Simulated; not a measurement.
Two states of LiCo₆Si₅

```xyz
12
Lattice="4.8347 -0.0121 0.0089 -2.4278 4.1956 -0.0174 0.0136 -0.0229 7.3927" Properties=species:S:1:pos:R:3 pbc="T T T"
Co    0.0954    4.1286    2.1428
Co    1.2131    2.0390    1.9415
Co   -1.2586    2.1798    1.4970
Co    3.4080    1.9757    5.5475
Co    1.3693    2.0417    5.4419
Co    2.0590    0.0448    5.4874
Si   -0.0107    0.1148    4.8156
Si    0.0560    2.7563    3.7240
Si    2.3721    1.3541    3.5504
Li    0.1373    0.1852    7.2183
Si   -0.0938    2.8297    7.2797
Si    2.7398    1.2672    7.2306
```

Level: PBEsol; 420 eV; 4×4×3 (shifted by 0, 0.5, 0.5 steps) mesh; fermi-dirac occupations (width 0.1 eV); the program, fixed geometry.

State A: no moments (no spin polarisation). State B: Co1 down, Co2 down, Co3 down (collinear spin).

Problem. Which state is lower, and how do they differ?

Solution. State B is lower by 6.3 meV an atom at zero smearing; in free energy at this smearing B lies -4.5 meV an atom from A. So small a gap isn't resolved on this mesh where a state is a metal.

```json
{"state": "A", "free energy (meV/atom)": "4.5", "largest moment in a small sphere (μB)": "0.00", "net moment (μB/cell)": "0.00", "gap on mesh (eV)": "metal", "pressure (GPa)": "9.6", "largest force (eV/Å)": "8.11"}
{"state": "B", "free energy (meV/atom)": "0.0", "largest moment in a small sphere (μB)": "0.75", "net moment (μB/cell)": "1.49", "gap on mesh (eV)": "metal", "pressure (GPa)": "10.0", "largest force (eV/Å)": "8.12"}
```

Origin: a cell with a point defect, so it need not be a known compound. Caveats: the k mesh is coarse if the cell is a metal; atoms or cell far from equilibrium.

Of two timed runs behind this (inputs of 12 atoms), the shorter needed 1.7 min of wall time and the longer 2.3 min, on 2 threads (processor not recorded). The program was a development build.
